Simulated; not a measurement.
All numbers below come from DFT PBE, scalar-relativistic, plane waves, PAW. All cells share a 420 eV cutoff and Γ-centred k meshes spaced at most about 0.3 Å⁻¹ (about 0.25 or finer for metals, 2π included). No spin polarisation.

These are static total energies at zero pressure.

Two relaxed structures of SiAs5:

A.

```
Si As
1.0
     3.00380    0.00000    0.00000
    -1.50190    2.60136    0.00000
     0.00000    0.00000   14.61622
Si As
1 5
Cartesian
  1.5019 0.8671 0.0000
  0.0000 0.0000 12.5343
  1.5019 0.8671 9.6314
  0.0000 0.0000 7.3081
  1.5019 0.8671 4.9848
  0.0000 0.0000 2.0819
```

B.

```
Si As
1.0
     5.24484    0.00000    0.00000
    -2.62242    4.54216    0.00000
     0.00000    0.00000    5.20020
Si As
1 5
Cartesian
  0.0000 0.0000 2.6001
  0.0000 3.0281 2.6001
  -1.3593 3.8129 0.0000
  0.0000 1.4585 0.0000
  1.3593 3.8129 0.0000
  2.6224 1.5141 2.6001
```

Problem. Which is lower in energy, and by how much?

Solution. A is lower, by 127 meV/atom. A has Si and As ordered on hcp sites, space group P-6m2 (No. 187), 19.0 Å³/atom and no gap on its mesh; B has space group P-6m2 (No. 187), 20.6 Å³/atom and no gap. Counting As atoms around Si (those within 1.25 times the shortest such distance or 1.15 times the sum of covalent radii; the shortest distance is added where it is long for a bond), A has Si 6 and B has Si 12 from 3.0 Å. B holds As–As units of three or more atoms (shortest 2.53 Å); in A the shortest As–As distance is 2.90 Å, near bonding range too. Even the lower one lies +0.51 eV/atom against the reference forms of the elements (uncorrected), so neither is stable at this level. Both come from invented guesses. The lowest form computed isn't among them: it has Si and As ordered on hcp sites, space group P-62m (No. 189), 19.4 Å³/atom and lies 14 meV/atom below the best shown.

No dispersion correction is applied, so the spacing and binding between layers, chains or molecules are poorly described (P-6m2 at 19.0 Å³/atom), and this can change margins and order among such cells. In P-6m2 at 19.0 Å³/atom, P-6m2 at 20.6 Å³/atom an odd number of electrons in the primitive cell allows no gap without spin; a larger cell or a magnetic state could open one. Cells relaxed within their symmetry can be saddle points. Some candidate types were left out of the draw beforehand, so a known form may be missing.

A wins even though B has the better As–As bonds. The shortest As–As distance in B, 2.53 Å, is close to a normal single bond, but its Si sits in a cage of twelve As atoms, all too distant for ordinary covalent bonding. In A, Si has six closer neighbours in a trigonal prism, still long for single bonds, while the As–As contacts stretch to 2.90 Å. The gain in Si–As bonding, helped by denser packing, probably outweighs that loss.

Neither arrangement suits the elements. Silicon favours four tetrahedral bonds, and arsenic three bonds and a lone pair, as in the known layered silicon arsenides. Close-packed sites instead spread the valence electrons over many long contacts, which probably accounts for much of the +0.51 eV/atom. That figure therefore reflects these particular frameworks more than any inherent aversion between Si and As, and it sets no lower limit on the energy of an arsenic-rich covalent network at this composition.
